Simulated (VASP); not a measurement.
# TlF: screened Coulomb integrals of an active space by constrained RPA

TlF, molecule in box, 2 atoms in the cell.

| Functional | Screened Coulomb integral, mean over all pairs of target states (eV) | Bare Coulomb integral, mean over all pairs (eV) | Time (s) |
|---|---|---|---|
| LDA | 7.04 | 9.17 | 35 |
| PBE | 7.02 | 9.16 | 36 |
| r2SCAN | 7.21 | 9.20 | 72 |
| PBE0 | 7.49 | 9.01 | 48 |
| HSE06 | 7.32 | 9.02 | 68 |

Limits: the cutoff lies under the usual one of these potentials, so the numbers hold a basis-set error; bands 12 and 13 have equal energies, and equal levels are mixed arbitrarily, so single integrals with them aren't fixed; the molecule sits in a small periodic box, whose images bear on all the integrals, and no larger one was tried.

## Input of the first row

INCAR.step1:
```
SYSTEM = TlF
ENCUT    = 420            ! plane-wave cutoff, eV
PREC     = Accurate       ! precision mode
ISMEAR   = -1             ! smearing method
SIGMA    = 0.02           ! smearing width, eV
LASPH    = .True.         ! aspherical terms in the spheres
EDIFF    = 1E-7           ! SCF threshold, eV
GGA      = CA             ! functional
ALGO     = Normal         ! electronic algorithm
NELM     = 150            ! most SCF steps
LWAVE    = .True.         ! write WAVECAR
LCHARG   = .False.        ! write CHGCAR
```

INCAR.step2, as INCAR.step1 but for:
```
- ALGO = Normal
- NELM = 150
+ ALGO = Exact
+ NELM = 1
+ NBANDS = 131
+ LOPTICS = .True.
```

INCAR.step3:
```
SYSTEM = TlF
ENCUT    = 420            ! plane-wave cutoff, eV
PREC     = Accurate       ! precision mode
ISMEAR   = -1             ! smearing method
SIGMA    = 0.02           ! smearing width, eV
LASPH    = .True.         ! aspherical terms in the spheres
GGA      = CA             ! functional
ALGO     = CRPA           ! electronic algorithm
NBANDS   = 132            ! bands
ENCUTGW  = 90             ! cutoff of the response function
PRECFOCK = Fast         
LOCALIZED_BASIS= BLOCH        
LWAVE    = .False.        ! write WAVECAR
LCHARG   = .False.        ! write CHGCAR
NCRPA_BANDS= 11 12 13     
NTARGET_STATES= 11 12 13      
```

KPOINTS:
```
k-points
0
Gamma
  1 1 1
```

POSCAR:
```
TlF
1.0
    5.0000000000      0.0000000000      0.0000000000
    0.0000000000      5.0000000000      0.0000000000
    0.0000000000      0.0000000000      7.0800000000
F Tl
1 1
Direct
    0.5000000000      0.5000000000      0.3527939200
    0.5000000000      0.5000000000      0.6472060800
```

Commands (each step's output is kept before the next begins):
```
cat potpaw_LDA.64/F_GW/POTCAR potpaw_LDA.64/Tl_d_GW/POTCAR > POTCAR
cp INCAR.step1 INCAR
mpirun -np 4 vasp_std > vasp.out
cp INCAR.step2 INCAR
mpirun -np 4 vasp_std > vasp.out
cp INCAR.step3 INCAR
mpirun -np 4 vasp_std > vasp.out
```

Changes of the last row against the first:
```
(all steps)
- GGA = CA
+ GGA = PE
+ LHFCALC = True
+ HFSCREEN = 0.2
- cat potpaw_LDA.64/F_GW/POTCAR potpaw_LDA.64/Tl_d_GW/POTCAR > POTCAR
+ cat potpaw_PBE.64/F_GW/POTCAR potpaw_PBE.64/Tl_d_GW/POTCAR > POTCAR
```

VASP 6.6.1 took 35 s on 4 cores (Intel Xeon Platinum 8559C (Emerald Rapids)), a shared host.
